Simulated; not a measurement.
Theory: DFT PBE+D3(BJ), scalar-relativistic, plane waves, PAW. All cells share a 420 eV cutoff and Γ-centred k meshes spaced at most about 0.3 Å⁻¹ (about 0.25 or finer for metals, 2π included). No spin polarisation in the final relaxations.

Temperature and zero-point effects are left out.

Two relaxed structures of WCF:

1.

Space group P3m1 (No. 156). a = 3.051 Å, b = 3.051 Å, c = 5.022 Å, α = 90.00°, β = 90.00°, γ = 120.00°
| atom | site | symmetry | x | y | z |
| --- | --- | --- | --- | --- | --- |
| W | 1a | 3m. | 0.0000 | 0.0000 | 0.7377 |
| C | 1c | 3m. | 0.6667 | 0.3333 | 0.5563 |
| F | 1b | 3m. | 0.3333 | 0.6667 | 0.0344 |

2.

Space group P3m1 (No. 156). a = 3.208 Å, b = 3.208 Å, c = 5.166 Å, α = 90.00°, β = 90.00°, γ = 120.00°
| atom | site | symmetry | x | y | z |
| --- | --- | --- | --- | --- | --- |
| W | 1a | 3m. | 0.0000 | 0.0000 | 0.6193 |
| C | 1b | 3m. | 0.3333 | 0.6667 | 0.4807 |
| F | 1a | 3m. | 0.0000 | 0.0000 | 0.9824 |

Question: Which form is favoured at zero pressure, and by what margin per atom?

Answer: Cell 2 is lower, by 94 meV/atom. Cell 1 has space group P3m1 (No. 156), 13.5 Å³/atom and no gap on its mesh; cell 2 has space group P3m1 (No. 156), 15.3 Å³/atom and no gap. Counting C or F atoms around W (for each partner element, those within 1.25 times its shortest distance or 1.15 times the sum of covalent radii, where it is the nearest in units of that sum or under 1.3; a plus sign parts groups by distance over the sum of covalent radii), cell 1 has W 3+3 and cell 2 has W 4. In cell 1, W is surrounded by 3 C at 1.98 Å and 3 F at 2.31 Å; C is surrounded by 3 W at 1.98 Å; around F lie 3 W at 2.31 Å. In cell 2, around W lie 1 F at 1.88 Å and 3 C at 1.99 Å; around C lie 3 W at 1.99 Å; around F lies 1 W at 1.88 Å. Both come from invented guesses.

These runs have no spin–orbit coupling, which can matter for W. In P3m1 at 13.5 Å³/atom, P3m1 at 15.3 Å³/atom an odd number of electrons in the primitive cell allows no gap without spin; a larger cell or a magnetic state could open one. A magnetic state wasn't ruled out in cells without spin, among them P3m1 at 13.5 Å³/atom, P3m1 at 15.3 Å³/atom. Cells relaxed within their symmetry can be saddle points.

Run times: of two of the runs behind this (PBE+D3(BJ) cell relaxation; inputs of 3 atoms), the shorter took 3.7 min of wall time and the longer 7 min, on one thread of Intel Xeon at 2.5 GHz (Skylake/Cascade Lake). Launch command: `dft run input.yaml --threads 1 --pin off --max-ram 2560MiB --backend cpu --events-out ev --progress --plain --runs-dir out`. The hosts were shared with other jobs. The program was a development build.
